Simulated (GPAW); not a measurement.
# FeO (F-43m) in GPAW: notebook

The runs below take FeO through single point, with PBEsol.

Program: GPAW 26.7.0. These are calculated values, not measurements. Logs are shortened: lines on timing, memory, paths and dates and some standing lists are left out, and cuts for length are marked. The log counts tension as positive stress, the text compression.

### 1 The structure

The structure is cubic, space group F-43m (No. 216). Conventional cell: a = 4.764 Å, b = 4.764 Å, c = 4.764 Å, α = 90.00°, β = 90.00°, γ = 90.00°. Fe (site symmetry -43m) is surrounded by 4 O at 2.06 Å. O (site symmetry -43m) is surrounded by 4 Fe at 2.06 Å.

The cell comes from a database or a generator and needn't be the stable form of this composition.

### 2 Single point, PBEsol, collinear spin, random start

File run.py:

```python
from ase.dft.bandgap import bandgap
from ase.io import read, write
from ase.units import GPa
from gpaw import GPAW, PW, setup_paths

setup_paths.insert(0, '.')

atoms = read('FeO.xyz')
atoms.set_initial_magnetic_moments([3.44, 0.0])

calc = GPAW(mode=PW(800),
            xc='PBEsol',
            kpts={'size': (7, 7, 7), 'gamma': True},
            occupations={'name': 'methfessel-paxton', 'order': 0, 'width': 0.05},
            nbands=17,
            convergence={'density': 1e-05, 'energy': 1e-05},
            maxiter=150,
            txt='gpaw.txt')
atoms.calc = calc
energy = atoms.get_potential_energy()
forces = atoms.get_forces()
stress = atoms.get_stress()
calc.write('gs.gpw')
write('result.traj', atoms)
print(f'Energy: {energy:.6f} eV')
print('Forces (eV/A):')
print(forces.round(4))
print('Stress (GPa):', (stress / GPa).round(3))
print('Moments:', calc.get_magnetic_moments().round(3))
print('Fermi level:', round(calc.get_fermi_level(), 4), 'eV')
print(f'Gap: {bandgap(calc)[0]:.4f} eV, direct: {bandgap(calc, direct=True)[0]:.4f} eV')
```

File FeO.xyz:

```xyz
2
Lattice="0.0000000000 2.3818830800 2.3818830800 2.3818830800 0.0000000000 2.3818830800 2.3818830800 2.3818830800 0.0000000000" Properties=species:S:1:pos:R:3 pbc="T T T"
Fe     0.0000000000      0.0000000000      0.0000000000
O      1.1909415400      1.1909415400      1.1909415400
```

Potentials or basis: PAW data sets generated in the run's folder for this functional, pw.

Launch:

```sh
$ gpaw-setup -f PBEsol Fe O
$ OMP_NUM_THREADS=1 python run.py
```

gpaw.txt:

```text
__  _  _
 | _ |_)|_||  |
 |__||  | ||/\| - 26.7.0

Input parameters:
  mode=PW(ecut=800.0),
  convergence={'density': 1e-05, 'energy': 1e-05},
  kpts=MonkhorstPack(size=(7, 7, 7), gamma=True),
  maxiter=150,
  nbands=17,
  occupations=Occupations(name='methfessel-paxton', order=0, width=0.05),
  xc=XC(name='PBEsol')

Diagonalizing LCAO Hamiltonian
Converting LCAO to pw mode

           O

       Fe

Atoms  # Å, Bohr magnetons
|   | symbol |        x |        y |        z |    initial magnetic moments |
|---|--------|----------|----------|----------|-----------------------------|
| 0 |     Fe | 0.000000 | 0.000000 | 0.000000 | ( 0.0000,  0.0000,  3.4400) |
| 1 |      O | 1.190942 | 1.190942 | 1.190942 | ( 0.0000,  0.0000,  0.0000) |

Unit cell  # Å
| periodic |        x |        y |        z |  lengths |    angles |
|----------|----------|----------|----------|----------|-----------|
|      yes | 0.000000 | 2.381883 | 2.381883 | 3.368491 | 60.000000 |
|      yes | 2.381883 | 0.000000 | 2.381883 | 3.368491 | 60.000000 |
|      yes | 2.381883 | 2.381883 | 0.000000 | 3.368491 | 60.000000 |

Number of symmetries: 24
Symmetry operations  # r_c * U_cc + t_c -> r_c
|    | kind |            matrix            |
|----|------|------------------------------|
|  0 |  E   |  1, 0, 0,  0, 1, 0,  0, 0, 1 |
|  1 |  σ   |  1, 0, 0,  0, 0, 1,  0, 1, 0 |
|  2 |  σ   |  1, 0,-1,  0, 1,-1,  0, 0,-1 |
|  3 |  C3  |  1, 0,-1,  0, 0,-1,  0, 1,-1 |
|  4 |  C3  |  1,-1, 0,  0,-1, 1,  0,-1, 0 |
|  5 |  σ   |  1,-1, 0,  0,-1, 0,  0,-1, 1 |
|  6 |  σ   |  0, 1, 0,  1, 0, 0,  0, 0, 1 |
|  7 |  C3  |  0, 1, 0,  0, 0, 1,  1, 0, 0 |
|  8 |  C2  |  0, 1,-1,  1, 0,-1,  0, 0,-1 |
|  9 |  S4  |  0, 1,-1,  0, 0,-1,  1, 0,-1 |
| 10 |  C3  |  0, 0, 1,  1, 0, 0,  0, 1, 0 |
| 11 |  σ   |  0, 0, 1,  0, 1, 0,  1, 0, 0 |
| 12 |  S4  |  0, 0,-1,  1, 0,-1,  0, 1,-1 |
| 13 |  C3  |  0, 0,-1,  0, 1,-1,  1, 0,-1 |
| 14 |  S4  |  0,-1, 1,  1,-1, 0,  0,-1, 0 |
| 15 |  C2  |  0,-1, 1,  0,-1, 0,  1,-1, 0 |
| 16 |  C3  |  0,-1, 0,  1,-1, 0,  0,-1, 1 |
| 17 |  S4  |  0,-1, 0,  0,-1, 1,  1,-1, 0 |
| 18 |  S4  | -1, 1, 0, -1, 0, 1, -1, 0, 0 |
| 19 |  C3  | -1, 1, 0, -1, 0, 0, -1, 0, 1 |
| 20 |  C3  | -1, 0, 1, -1, 1, 0, -1, 0, 0 |
| 21 |  S4  | -1, 0, 1, -1, 0, 0, -1, 1, 0 |
| 22 |  σ   | -1, 0, 0, -1, 1, 0, -1, 0, 1 |
| 23 |  C2  | -1, 0, 0, -1, 0, 1, -1, 1, 0 |

BZ-sampling:
  Number of BZ points: 343
  Number of IBZ points: 20

  Monkhorst-Pack size: [7, 7, 7]
  Monkhorst-Pack shift: [0, 0, 0]

K-points  # in reciprocal-cell coordinates
|     |                                coordinates |     weight |
|-----|--------------------------------------------|------------|
|   0 | (  0.00000000,   0.00000000,   0.00000000) | 0.00291545 |
|   1 | (  0.14285714,   0.14285714,   0.00000000) | 0.01749271 |
|   2 | (  0.14285714,   0.14285714,   0.14285714) | 0.02332362 |
|   3 | (  0.28571429,   0.14285714,   0.14285714) | 0.03498542 |
|   4 | (  0.28571429,   0.28571429,   0.00000000) | 0.01749271 |
|   5 | (  0.28571429,   0.28571429,   0.14285714) | 0.06997085 |
|   6 | (  0.28571429,   0.28571429,   0.28571429) | 0.02332362 |
|   7 | (  0.42857143,  -0.28571429,  -0.28571429) | 0.03498542 |
|   8 | (  0.42857143,   0.28571429,  -0.42857143) | 0.13994169 |
|   9 | (  0.42857143,   0.28571429,  -0.28571429) | 0.06997085 |
| ... |                                            |            |
|  19 | (  0.42857143,   0.42857143,   0.42857143) | 0.02332362 |

Plane wave coefficients: 1411
Cutoff: 800.0 eV

Spin-components: 2 (collinear spins)
Bands:           17
Projectors:      11
Spin-degeneracy: 1
Datatype:        complex128

Parallelization:
  kpt:    1
  domain: 1
  band:   1

Density:
  Valence electrons: 14.0
  Components: 2
  Grid points: [24 24 24]
  Charge: 0.0  # |e|

Potential:
  Grid points: [24 24 24]

species:
  Fe:
    name:    Iron
    Z:       26.0
    valence: 8
    core:    18
    charge:  0.0  # [|e|]
    compensation charges:
      type: gauss
      rc: 0.33  # [Å]
      lmax: 2
    cutoffs:
      filter: 2.06  # [Å]
      core: 2.67  # [Å]
    projectors
    | kind |    occ | energy [eV] | rcut [Å] |
    |------|--------|-------------|----------|
    |   4s |  2.000 |      -5.310 |    1.164 |
    |   4p |  0.000 |      -1.300 |    1.058 |
    |   3d |  6.000 |      -7.529 |    1.058 |
    |    s |        |      21.902 |    1.164 |
    |    p |        |      25.911 |    1.058 |
    |    d |        |      19.682 |    1.058 |

    Using partial waves for Fe as LCAO basis

  O:
    name:    Oxygen
    Z:       8.0
    valence: 6
    core:    2
    charge:  0.0  # [|e|]
    compensation charges:
      type: gauss
      rc: 0.21  # [Å]
      lmax: 2
    cutoffs:
      filter: 1.17  # [Å]
      core: 0.83  # [Å]
    projectors
    | kind |    occ | energy [eV] | rcut [Å] |
    |------|--------|-------------|----------|
    |   2s |  2.000 |     -23.808 |    0.688 |
    |   2p |  4.000 |      -8.972 |    0.598 |
    |    s |        |       3.404 |    0.688 |
    |    p |        |      18.239 |    0.598 |
    |    d |        |       0.000 |    0.619 |

    Using partial waves for O as LCAO basis

Reference energy: -36621.116537  # eV

eigensolver:
  PPCG
  Converge bands: occupied
  niter=2

density mixing:
  MSR1-Mixer
  Pratt-step length: 0.05
  Maximum mixing coefficient: 0.75
  Old densities: 10
  SVD Regularization: 0.005
  Good broyden scale: 1.0
  Trust region scale: 1.0
  Backstep threshold: 4.0
  History deletion threshold: 6.0
  Fourier metric: weight=20.0, sigma=0.015

occupation numbers:
  Methfessel-Paxton:
    width: 0.0500  # eV
    order: 0

poisson solver:
  ecut: 6400.0  # eV

xc functional:
  name: PBEsol with 2 nearest neighbor stencil

convergence criteria:
- Maximum integral of absolute [dens]ity change: 1e-05 electrons / valence electron
- Maximum [total energy] change in last 3 cyles: 1e-05 eV / valence electron
- Maximum integral of absolute [eigenst]ate change: 4e-08 eV^2 / valence electron
maximum number of iterations: 150

SCF iterations
|iter     | |      energy | eigst |  dens |  magmom |
|---------|-|-------------|-------|-------|---------|
|iter:   1| |  -17.489586 | -0.14 |       |  +3.4426|
|iter:   2| |  -17.173413 | -1.87 | -0.76 |  +3.4729|
|iter:   3| |  -16.560811 | -1.68 | -0.81 |  +3.6695|
|iter:   4| |  -16.580938 | -2.80 | -1.26 |  +3.8281|
|iter:   5| |  -16.599209 | -3.06 | -1.49 |  +3.9785|
|iter:   6| |  -16.596276 | -3.43 | -1.84 |  +4.0162|
|iter:   7| |  -16.596517 | -4.70 | -2.36 |  +4.0090|
|iter:   8| |  -16.596647 | -4.89 | -2.76 |  +4.0070|
|iter:   9| |  -16.596657 | -5.95 | -3.37 |  +4.0066|
|iter:  10| |  -16.596657c| -7.59c| -3.94 |  +4.0065|
|iter:  11| |  -16.596657c| -7.80c| -4.61 |  +4.0065|
|iter:  12| |  -16.596657c| -8.60c| -5.28c|  +4.0065|

Converged in 12 steps
Energy contributions relative to reference atoms: (reference = -36621.116537)

Energy contributions:
  Kinetic:          16.188685
  Coulomb:         -15.953994
  Zero:              0.262168
  External:          0.000000
  Xc:              -17.091661
  Entropy:          -0.003711
  Spinorbit:         0.000000
  ----------------------------
  Free energy:     -16.598513
  Extrapolated:    -16.596657

dipole moment: (-12.502930, -12.502930, -12.502930)  # |e|*Ang

Total magnetic moment: (0.000000, 0.000000, 4.006500)

Local magnetic moments
|        x |        y |        z |
|----------|----------|----------|
| 0.000000 | 0.000000 | 3.525570 |  # Fe   0
| 0.000000 | 0.000000 | 0.215799 |  # O    1

Fermi level: 5.653
Eigenvalues  # (at kpt = [0.000, 0.000, 0.000])
| band index |      eig [eV] | occ [0-1] |      eig [eV] | occ [0-1] |
|------------|---------------|-----------|---------------|-----------|
|          0 |       -13.970 |     1.000 |       -13.444 |     1.000 |
|          1 |        -0.530 |     1.000 |         0.837 |     1.000 |
|          2 |        -0.530 |     1.000 |         0.837 |     1.000 |
|          3 |        -0.530 |     1.000 |         0.837 |     1.000 |
|          4 |         2.174 |     1.000 |         5.130 |     1.000 |
|          5 |         2.174 |     1.000 |         5.793 |     0.000 |
|          6 |         4.556 |     1.000 |         5.793 |     0.000 |
|          7 |         5.067 |     1.000 |         7.800 |     0.000 |
|          8 |         5.067 |     1.000 |         7.800 |     0.000 |
|          9 |         5.067 |     1.000 |         7.800 |     0.000 |
|         10 |        17.599 |     0.000 |        18.560 |     0.000 |
|         11 |        17.599 |     0.000 |        18.560 |     0.000 |
|         12 |        17.599 |     0.000 |        18.560 |     0.000 |
|         13 |        23.183 |     0.000 |        23.469 |     0.000 |
|         14 |        23.183 |     0.000 |        23.766 |     0.000 |
|        ... |               |           |               |           |
|         16 |        23.351 |     0.000 |        23.766 |     0.000 |

No gap
No difference between direct/indirect transitions

Forces  # eV/Ang
|        x |        y |       z |
|----------|----------|---------|
|  0.00000 | -0.00000 | 0.00000 |  # Fe   0
| -0.00000 |  0.00000 | 0.00000 |  # O    1

Stress tensor  # eV/Ang^3
|        x |        y |        z |
|----------|----------|----------|
| 0.102922 | 0.000000 | 0.000000 |
| 0.000000 | 0.102922 | 0.000000 |
| 0.000000 | 0.000000 | 0.102922 |

# Writing to gs.gpw (mode='')
```

Wall time 21 s (1 thread of Intel Xeon Platinum 8488C (Sapphire Rapids), shared host); peak memory 0.18 GiB.

Results:

```yaml
Free_energy: -16.5985 eV
Pressure: -16.5 GPa
Band_gap_on_the_k_mesh: none (metal or under the smearing width)
Net_moment: 4.01 μB per cell
Site_moments: Fe +3.53; O +0.22 μB
```

Caveat: so large a pressure means that the cell lies far from this level's equilibrium, or that cutoff or potentials fall short; a cell with one magnetic atom can't hold antiferromagnetic order, which such compounds often take; semilocal functionals often make such compounds metallic where correlation or magnetic order opens a gap, which also shifts bond lengths. With open d or f shells a metallic result of PBEsol can be an artefact of self-interaction; +U or a hybrid may open a gap.

### 3 Single point, PBEsol, collinear spin, zero start

Changes to run.py since step 2:

```diff
@@ -7,4 +7,4 @@
 
-atoms = read('FeO.xyz')
-atoms.set_initial_magnetic_moments([3.44, 0.0])
+atoms = read('POSCAR')
+atoms.set_initial_magnetic_moments([0.0, 0.0])
 
@@ -14,2 +14,3 @@
             occupations={'name': 'methfessel-paxton', 'order': 0, 'width': 0.05},
+            spinpol=True,
             nbands=17,
```

File POSCAR:

```
FeO
1.0
    0.0000000000      2.3818830800      2.3818830800
    2.3818830800      0.0000000000      2.3818830800
    2.3818830800      2.3818830800      0.0000000000
Fe O
1 1
Direct
    0.0000000000      0.0000000000      0.0000000000
    0.2500000000      0.2500000000      0.2500000000
```

Potentials or basis: PAW data sets generated in the run's folder for this functional, pw.

Launch:

```sh
$ gpaw-setup -f PBEsol Fe O
$ OMP_NUM_THREADS=1 python run.py
```

Run time: 21 s. Hardware: 1 thread of Intel Xeon Platinum 8488C (Sapphire Rapids), shared host; peak memory 0.18 GiB.

The run converged. Its results:

| Property | Result |
| --- | --- |
| Free energy | -15.4220 eV |
| Pressure | -36.3 GPa |
| Band gap on the k mesh | none (metal or under the smearing width) |
| Net moment | 0.00 μB per cell |

Levels at points of the mesh, in eV from the Fermi level:
Spin up:
```csv
k point,band 5,band 6,band 7,band 8,band 9,band 10
"(0.00, 0.00, 0.00)",-0.68,-0.68,-0.29,1.25,1.25,1.25
```
Spin down:
| k point | band 5 | band 6 | band 7 | band 8 | band 9 | band 10 |
| --- | --- | --- | --- | --- | --- | --- |
| (0.00, 0.00, 0.00) | -0.68 | -0.68 | -0.29 | 1.25 | 1.25 | 1.25 |

Caveat: the run has no moments, though such compounds are often magnetic; a magnetic state may lie lower; the pressure on the cell as given is tens of GPa; semilocal functionals often make such compounds metallic where correlation or magnetic order opens a gap, which also shifts bond lengths. With open d or f shells a metallic result of PBEsol can be an artefact of self-interaction; +U or a hybrid may open a gap.
